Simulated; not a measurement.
Input

```yaml
crystal:
  lattice:
    - [0.0, 1.9287076913, 1.9287076913]
    - [1.9287076913, 0.0, 1.9287076913]
    - [1.9287076913, 1.9287076913, 0.0]
  atoms:
    - { symbol: Os, position: [0.0, 0.0, 0.0] }
hamiltonian:
  xc: pbe
  pseudopotentials:
    kind: paw_fr
    paw:
      Os: "pseudopotentials/Os.paw"
basis:
  ecutwfc: 420
  fft_grid_basis: typed
kpoints:
  mp_grid: { grid: [14, 14, 14], shift: [0, 0, 0] }
magnetization:
  noncollinear: true
  spin_orbit: true
scf:
  occupations: { method: fermi_dirac, width: 0.1 }
output:
  write_density: true
  write_potential: true
  elf: true
  volumetric_format: npy
```

Output

```
Engine: dft, x86_64-unknown-linux-gnu
Pseudopotentials: kind: paw_fr
Pseudopotential: Os, paw_fr, valence charge 16, recommended cutoff 420 eV (normal) 
Functional definition: PBE
  parameter kappa = 0.804
  parameter beta = 0.06672455060314922
  exchange = pbe_x(kappa = kappa, mu = beta*pi^2/3)
  correlation = pbe_c(beta = beta)
non-collinear run that drives no moment, with spin-orbit: no starting moment large enough to seed its density (crystal.atoms[].spin), no starting occupations that ask for one, no magnetisation constraint and no magnetic field, so the semilocal B_xc is pinned to zero
Crystal: 1 atoms, lattice volume = 14.349 Å³
Basis set: ecut = 420 eV, 283 PW (Γ)
Bands: 24, of which v1, the nominal top of the filled ones, is band 16 counted from 1 (15 counted from 0)
Symmetry: 48 space group operations + 48 with time reversal
Magnetic group: BNS 225.117 (UNI 1619), of the structure as read, at distance tolerance 2.4e-5 Å
k-points: 104 of 2744
Projection manifold: j_resolved (fully-relativistic pseudo-atomic orbitals)
Non-local potential: Os, projectors of the file, l = 0: 3, l = 1: 4, l = 2: 4, l = 3: 2
PAW form: soft (Blöchl's): semilocal exchange-correlation on the pseudo side does not see the compensation charge
PAW one-centre angular grid: Os, 590 points (default); XC on 64 Gauss nodes
Initial density: superposition of atomic densities (chi_scale 0.1, normalization cell)
Initial wavefunctions: pseudopotential atomic-orbital guess
Functional: x = pbe(κ = 0.804, μ = 0.2195149727645171), c = pbe(β = 0.06672455060314922)
SCF iter   1: F=—  HF=-11413.855604 eV  |F-HF|=—  |Δ(HF+E_count)|=         —  Δρ=5.62e-2  dr2=4.01e-1  dr2_m=0.00e0 (ungated)  ethr=3.10e-3  |M|=0.00e0 ∫|m|=0.00e0 μB  |m|>n=0.0e0 m-floor=0.0e0 τ_xc=0.0e0  β_m=0.30  ⟨swp⟩=5.8  Hψ=6063  notcnv=0  defer=10
SCF iter   2: F=—  HF=-11413.739950 eV  |F-HF|=—  |Δ(HF+E_count)|=   1.16e-1  Δρ=2.90e-2  dr2=8.50e-2  dr2_m=0.00e0 (ungated)  ethr=2.51e-3  |M|=0.00e0 ∫|m|=0.00e0 μB  |m|>n=0.0e0 m-floor=0.0e0 τ_xc=0.0e0  β_m=0.42  ⟨swp⟩=2.2  Hψ=2053  notcnv=0  defer=144
SCF iter   3: F=—  HF=-11413.717867 eV  |F-HF|=—  |Δ(HF+E_count)|=   2.21e-2  Δρ=8.47e-3  dr2=3.11e-3  dr2_m=0.00e0 (ungated)  ethr=5.32e-4  |M|=0.00e0 ∫|m|=0.00e0 μB  |m|>n=0.0e0 m-floor=0.0e0 τ_xc=0.0e0  β_m=0.66  ⟨swp⟩=2.1  Hψ=1941  notcnv=0  defer=146
SCF iter   4: F=—  HF=-11413.718313 eV  |F-HF|=—  |Δ(HF+E_count)|=   4.46e-4  Δρ=4.32e-4  dr2=1.60e-5  dr2_m=0.00e0 (ungated)  ethr=1.95e-5  |M|=0.00e0 ∫|m|=0.00e0 μB  |m|>n=0.0e0 m-floor=0.0e0 τ_xc=0.0e0  β_m=0.72  ⟨swp⟩=1.5  Hψ=1463  notcnv=0  defer=146
SCF iter   5: F=—  HF=-11413.718314 eV  |F-HF|=—  |Δ(HF+E_count)|=   7.28e-7  Δρ=9.74e-5  dr2=3.02e-7  dr2_m=0.00e0 (ungated)  ethr=1.00e-7  |M|=0.00e0 ∫|m|=0.00e0 μB  |m|>n=0.0e0 m-floor=0.0e0 τ_xc=0.0e0  β_m=0.86  ⟨swp⟩=2.1  Hψ=1940  notcnv=0  defer=146
SCF iter   6: F=-11413.718314 eV  HF=-11413.718314 eV  |F-HF|=2.58e-9  |Δ(HF+E_count)|=   4.27e-8  Δρ=1.16e-5  dr2=5.38e-9  dr2_m=0.00e0 (ungated)  ethr=6.25e-10  |M|=0.00e0 ∫|m|=0.00e0 μB  |m|>n=0.0e0 m-floor=0.0e0 τ_xc=0.0e0  ⟨swp⟩=5.2  Hψ=4267  notcnv=0
SCF 1 converged in 6 iterations: F = -11413.718314 eV  dr2 = 5.38e-9
SCF converged after 6 iterations
Magnetization: |M| = 0.0000 μB,  M = (+0.0000, +0.0000, +0.0000) μB
Absolute magnetization: 0.0000 μB (∫|m|)
  site 0: m = (+0.0000, +0.0000, +0.0000) μB, |m| = 0.0000 μB  (R = 1.13 Å)
Free energy (F): -11413.718314 eV
Harris-Foulkes:  -11413.718314 eV  (|F-HF|=2.58e-9)
Internal energy: -11413.687792 eV  (E = F + TS)
E sigma→0 (E₀):  -11413.703053 eV
Entropy (-TS):   -0.030522 eV (-30.522 meV/atom)
Fermi energy:    25.177666 eV
--- Per-component energies (eV) ---
  E_band       = -79.355284
  E_kinetic    = 561.551550
  E_local      = -804.916788  (includes V_loc(G=0)·N_el)
  E_nonlocal   = -10.387418
  E_hartree    = 332.204641
  E_xc         = -266.664262
  E_vxc        = -284.134692  (∫ρ·V_xc dr)
  E_paw        = -9034.731412  (= ΣΔE_a)
  E_vpaw       = -205.877320  (= ΣTr[D̂ρ^β])
  E_aug_tail   = -0.000075  (compensation charges beyond the density's cutoff)
  E_ewald      = -2190.744030
  E_smearing   = -0.030522  (= −TS)
  E_closure    = -0.000000  (closes the sum)
  Σ components = -11413.718314   (vs F -11413.718314, Δ=0.00e0)
--- Band table (eV; the first three rows and the last of 104) ---
  k-point 0: bands = ["-61.0906", "-61.0906", "-29.2115", "-29.2115", "-16.7573", "-16.7573", "-16.7573", "-16.7573", "14.5362", "14.5362", "21.9732", "21.9732", "21.9732", "21.9732", "22.6821", "22.6821", "25.3277", "25.3277", "25.3277", "25.3277", "38.4983", "38.4983", "43.7244", "43.7244"]
  k-point 1: bands = ["-61.0861", "-61.0861", "-29.2237", "-29.2237", "-16.8041", "-16.8041", "-16.7657", "-16.7657", "14.7697", "14.7697", "21.9124", "21.9124", "22.0515", "22.0515", "22.7271", "22.7271", "25.2226", "25.2226", "25.2831", "25.2831", "38.9265", "38.9265", "43.0335", "43.0335"]
  k-point 2: bands = ["-61.0736", "-61.0736", "-29.2580", "-29.2580", "-16.9332", "-16.9332", "-16.7894", "-16.7894", "15.4253", "15.4253", "21.6793", "21.6793", "22.2183", "22.2183", "22.9511", "22.9511", "25.0046", "25.0046", "25.2477", "25.2477", "39.9771", "39.9771", "41.4185", "41.4185"]
  k-point 103: bands = ["-60.9696", "-60.9696", "-29.5333", "-29.5333", "-17.5825", "-17.5825", "-17.3327", "-17.3327", "19.3754", "19.3754", "20.3871", "20.3871", "21.7856", "21.7856", "24.6309", "24.6309", "28.2578", "28.2578", "33.8200", "33.8200", "34.4728", "34.4728", "35.9117", "35.9117"]
```

Launched by

```sh
dft run input.yaml --threads 1 --pin off --max-ram 3584MiB --backend cpu --events-out ev --progress --plain --runs-dir out
```

On 1 thread of Intel(R) Xeon(R) Platinum 8259CL CPU @ 2.50GHz (Skylake/Cascade Lake) (shared host) this took about 9.8 s of wall time and 8.7 s of CPU time.
